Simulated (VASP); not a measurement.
**From VASP inputs to the unnamed code: YP (rocksalt)**

INCAR

```
EDIFF = 1E-7
NSW = 40
ISIF = 3
SIGMA = 0.02
ISMEAR = -1
LCHARG = .FALSE.
LWAVE = .FALSE.
LREAL = .FALSE.
GGA = PE
PREC = Accurate
NELM = 120
LASPH = .TRUE.
NBANDS = 15
EDIFFG = -5E-3
ENCUT = 600
IBRION = 2
```

KPOINTS

```
KPOINTS created by Atomic Simulation Environment
0
Gamma
6 6 6
0 0 0
```

POSCAR

```
Y  P
 1.0000000000000000
     0.0000000000000000    3.0844890000000000    3.0844890000000000
     3.0844890000000000    0.0000000000000000    3.0844890000000000
     3.0844890000000000    3.0844890000000000    0.0000000000000000
 Y   P
   1   1
Cartesian
  0.0000000000000000  0.0000000000000000  0.0000000000000000
  3.0844890000000000  3.0844890000000000  3.0844890000000000
```

VASP ran with the recommended PBE PAW datasets (16 valence electrons in the cell).

Question: Write an unnamed-code input for this cell and level of theory.

Answer: 

```yaml
crystal:
  lattice:
    - [0.0, 3.084489, 3.084489]
    - [3.084489, 0.0, 3.084489]
    - [3.084489, 3.084489, 0.0]
  atoms:
    - { symbol: "Y", position: [0.0, 0.0, 0.0] }
    - { symbol: P, position: [0.5, 0.5, 0.5] }
kpoints:
  mp_grid: { grid: [6, 6, 6] }
hamiltonian:
  xc: pbe
scf:
  occupations: { method: fermi_dirac, width: 0.02 }
relax:
  f_tol: 0.005
  cell: {}
```

Other inputs would serve too.

|  | VASP | unnamed code |
| --- | --- | --- |
| relaxed cell vector lengths | 4.011, 4.011, 4.011 Å | 4.012, 4.012, 4.012 Å |
| relaxed cell volume | 45.63 Å³ | 45.65 Å³ |

Each program uses its own PAW datasets. VASP's cell holds 16 valence electrons and the unnamed code's 16.

Time and hardware: the PBE relaxation behind this (2 atoms in its input) took 14 s of wall time on one MPI rank of Intel Xeon Platinum 8488C. Command: `mpirun -np 1 vasp_std`. The host was shared with other jobs.
